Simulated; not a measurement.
## HgS in the rocksalt structure

Computed with an electronic-structure code (plane waves, PAW, 420 eV cutoff): PBEsol, scalar-relativistic, no spin polarisation, 10×10×10 k-mesh, Gaussian smearing of 0.05 eV. The datasets are the program's generated set soft_2.

```
Hg S
1.0
     0.00000    2.72713    2.72713
     2.72713    0.00000    2.72713
     2.72713    2.72713    0.00000
Hg S
1 1
Direct
  0.50000 0.50000 0.50000
  0.00000 0.00000 0.00000
```

The start was a prototype's sites filled with these elements. The Crystallography Open Database lists the compound in space groups P3221, F-43m, so this is a trial structure.

The cell is relaxed to zero pressure at this level.

Path: Γ–X–U | K–Γ–L–W–X, with Γ = (0.000, 0.000, 0.000), X = (0.500, 0.000, 0.500), U = (0.625, 0.250, 0.625), K = (0.375, 0.375, 0.750), L = (0.500, 0.500, 0.500), W = (0.500, 0.250, 0.750) in reciprocal vectors of the calculation's cell.

Bands as a text map, energy in eV from the Fermi level (dashes), each leg drawn with the same width:
```
  4.86 |                   *            *               
  4.57 |                  *                *            
  4.29 |                                                
  4.00 |                                 **             
  3.71 |                                                
  3.43 |                  *              *              
  3.14 |                   *              *             
  2.86 |                            *****  *            
  2.57 |                 *                  *           
  2.29 |   *                       *         ****       
  2.00 |                    *                           
  1.71 |  *                                      *      
  1.43 |                *         *                     
  1.14 |    *                                     *     
  0.86 |              **     *                          
  0.57 |                         *                      
  0.29 | *           *                             *    
  0.00 |------------*-----**---------*****--------------
 -0.29 |     *                *     *                   
 -0.57 |           *     *  *   *        **         *   
 -0.86 |*         *            *   *                    
 -1.14 |                     *    *       **         *  
 -1.43 |**    *  *      *     ****                      
 -1.71 |  **    *     **    *** *                     * 
 -2.00 |       *     *     *               **          *
 -2.29 | *  *       *                                   
 -2.57 |     *    **      *      *          *           
 -2.86 |  *   ****           *               *      ****
        Γ      X      UK       Γ       L       W       X
```

(1) By these bands, is it a metal or an insulator, and if it has a gap, where are the band edges on this path?

Answer:

(1) A metal: bands cross the Fermi level.

These numbers lack spin–orbit coupling.

Cost: the PBEsol single point behind this (2 atoms in its input) took 4 s (wall time) on 4 threads (processor not recorded). Command: `dft run input.yaml --threads 4 --pin off --max-ram 4096MiB --backend cpu --events-out ev --progress --plain --runs-dir out`. The program was a development build.
